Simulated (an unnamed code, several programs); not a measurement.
BeS (rocksalt), relaxed with r2SCAN in the unnamed code (plane waves, PAW): space group Fm-3m (No. 225), cubic; conventional cell a = 4.635 Å, 12.44 Å³ an atom. Around Be lie 6 S at 2.32 Å; around S lie 6 Be at 2.32 Å. The cell was then scaled with its shape and fractional coordinates held. Computed, not measured; no magnetism was allowed, and whether the structure is a known phase isn't checked.

```csv
V (Å³/atom),E (meV/atom)
11.697,17.11
12.444,0.00
12.817,3.69
13.190,14.10
```

**Question.** Pass a cubic E = c₀ + c₁u + c₂u² + c₃u³, with u = V − 12.537 Å³, through these points.

**Answer.** c₀ = 0.23, c₁ = +5.046, c₂ = 27.038, c₃ = -3.4383 (meV and Å³).

**Question.** Where is the minimum, and what bulk modulus follows?

**Answer.** dE/du = 0 at u = -0.092, so V₀ = 12.45 Å³. B = V₀ d²E/dV² = 12.45 × (2c₂ + 6c₃u) = 12.45 × 55.969 = 697 meV/Å³, and 1 meV/Å³ is 0.16022 GPa: 112 GPa. A third-order Birch-Murnaghan fit to all five points gives 12.44 Å³ and 111 GPa.

**Question.** Predict the energy and the pressure at the withheld volume, 12.070 Å³.

**Answer.** With u = -0.467: E ≈ 4.12 meV and P = −dE/dV ≈ +3.60 GPa. The run gives 4.07 meV and, from its stress, +3.58 GPa.

Timing: 5 of the runs behind this (r2SCAN single point; inputs of 2 atoms) took 0.78 to 0.88 s of wall time each (median 0.8 s), on 2 threads of Arm Neoverse V1. Launch command: `dft run input.yaml --threads 2 --pin off --max-ram 2764MiB --backend cpu --events-out ev --progress --plain --runs-dir out`. The hosts were shared, and the unnamed code was a development build.
